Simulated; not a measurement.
Relaxing RuSb (rocksalt structure)

The computed numbers are results of r²SCAN, scalar-relativistic (no spin polarisation) in a plane-wave PAW code at 500 eV, Γ-centred 12×12×12 mesh, 0.05 eV Gaussian smearing; PAW files: the program's generated set soft_2.

The start was a prototype's sites filled with these elements. The Crystallography Open Database lists the compound in space group Pnma, so this is a trial structure.

The first cell:

```
CELL_PARAMETERS angstrom
0.00000 2.68492 2.68492
2.68492 0.00000 2.68492
2.68492 2.68492 0.00000
ATOMIC_POSITIONS crystal
Ru 0.50000 0.50000 0.50000
Sb 0.00000 0.00000 0.00000
```

The runs in order:

```tsv
run	level	k-mesh	kind	V (Å³/atom)	P (GPa)	E − E(final) (meV/atom)	gap on the mesh (eV)
1	PBE, 420 eV	6×6×6	fixed cell	19.36	1.0	–	metal
2	PBE, 420 eV	6×6×6	fixed cell	19.48	0.1	–	metal
3	r²SCAN	12×12×12	fixed cell	19.48	-2.2	2.2	metal
4	r²SCAN	12×12×12	fixed cell	19.19	-0.1	0.0	metal
```

Cell and atoms are those of this level's equilibrium.

The final structure (symmetry read at 0.01 Å). Symmetry: Fm-3m, No. 225, cubic system. Conventional cell: a = 5.354 Å, b = 5.354 Å, c = 5.354 Å, α = 90.00°, β = 90.00°, γ = 90.00°. Around Ru (site symmetry m-3m) lie 6 Sb at 2.68 Å. Around Sb (site symmetry m-3m) lie 6 Ru at 2.68 Å. (Shells end 15 % past the nearest neighbour.)

```
atom  site  symmetry       x       y       z
  Ru    4b      m-3m  0.5000  0.0000  0.0000
  Sb    4a      m-3m  0.0000  0.0000  0.0000
```

At the final geometry the gap, band path included, is zero (metallic). The equation of state gives B0 = 146 GPa and B0′ = 4.9. Against the elements' standard states, run alike and uncorrected, the formation energy is 0.39 eV/atom, so this structure is unstable against them at this level. 

**Reading the result.**

With 31 valence electrons in the calculation's cell and no magnetic order, the bands, two electrons each, can't all be full or empty: band theory demands a metal. (Only strong correlation, outside this picture, could make a Mott insulator of it.)

No spin–orbit coupling, a notable omission for heavy elements. Spin polarisation wasn't tried.

Wall time of the runs with 2 atoms in the input, where recorded: PBE single point (2 runs), 0.5 s each; r2SCAN single point (8 runs), 3 to 16 s each. They ran on 2 threads of Arm Neoverse V2. Launch command: `dft run input.yaml --threads 2 --pin off --max-ram 2662MiB --backend cpu --events-out ev --progress --plain --runs-dir out`. This isn't a like-for-like benchmark. The hosts were shared with other jobs. The program was a development build.
